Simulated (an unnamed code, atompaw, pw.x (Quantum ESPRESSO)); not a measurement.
Si: does the PAW (atompaw) potential hold in the solid?

atompaw 4.2.0.5 input, output lines left out:

```
Si 14
GGA-PBE scalarrelativistic loggrid 1500 logderivrange -3 5 201
3 3 0 0 0 0
3 1 2
0 0 0
c
c
v
c
v
2
2.35 1.75 2.15 1.20
y
1.5
n
y
0.05
n
y
-0.2
n
custom rrkj gramschmidtortho sinc
3 0 vpsmatchnc
2.35
1.85
2.35
2.35
2.35
```

Crystal test: diamond Si in pw.x 7.5, no spin, 8³ k-points, Fermi–Dirac smearing 0.01 Ry, cutoffs 40/400 Ry. The reference is all-electron LAPW (unnamed code) with the same functional, mesh and smearing; V0 and B0 come from Birch–Murnaghan fits to the pressures at five volumes. Errors are pseudo minus all-electron; Δ is the rms difference of the E(V) curves that follow from these fits, minima aligned, over ±6 % about the mean V0. Mesh and smearing are coarse, so the numbers serve the comparison and aren't converged zero-temperature values; the lattice is a test structure that the element need not adopt.

```csv
V (Å³/atom),P all-electron (GPa),P pseudo (GPa)
19.440,5.01,5.01
19.951,2.31,2.30
20.463,-0.05,-0.07
20.975,-2.12,-2.15
21.486,-3.93,-3.97
```

All-electron: a0 = 5.469 Å (V0 = 20.45 Å³/atom), B0 = 88.5 GPa.

Pseudopotential: mean pressure error (GPa): -0.02; a0 (Å): 5.469; a0 error (%): -0.01; B0 error (%): +0.6; Δ (meV/atom): 0.1. The largest radius (2.35 bohr) exceeds half the bond length (2.24 bohr), so the spheres overlap, which is one possible source of error among others.

Problem. At the middle volume, how do free energy and pressure move when the wave cutoff is lowered (ecutrho held at 400 Ry)?

Solution.

```
cutoff (Ry)  shift of F (meV/atom)  shift of P (GPa)
         18                   +2.3             -0.00
         24                   +0.9             -0.02
         32                   +0.2             +0.01
```

The run at the middle volume (29 k-points, 7 iterations) took about 9.1 s on one core of a shared host (Intel(R) Xeon(R) Platinum 8375C CPU @ 2.90GHz, 128 threads, 992 GiB, load 32).
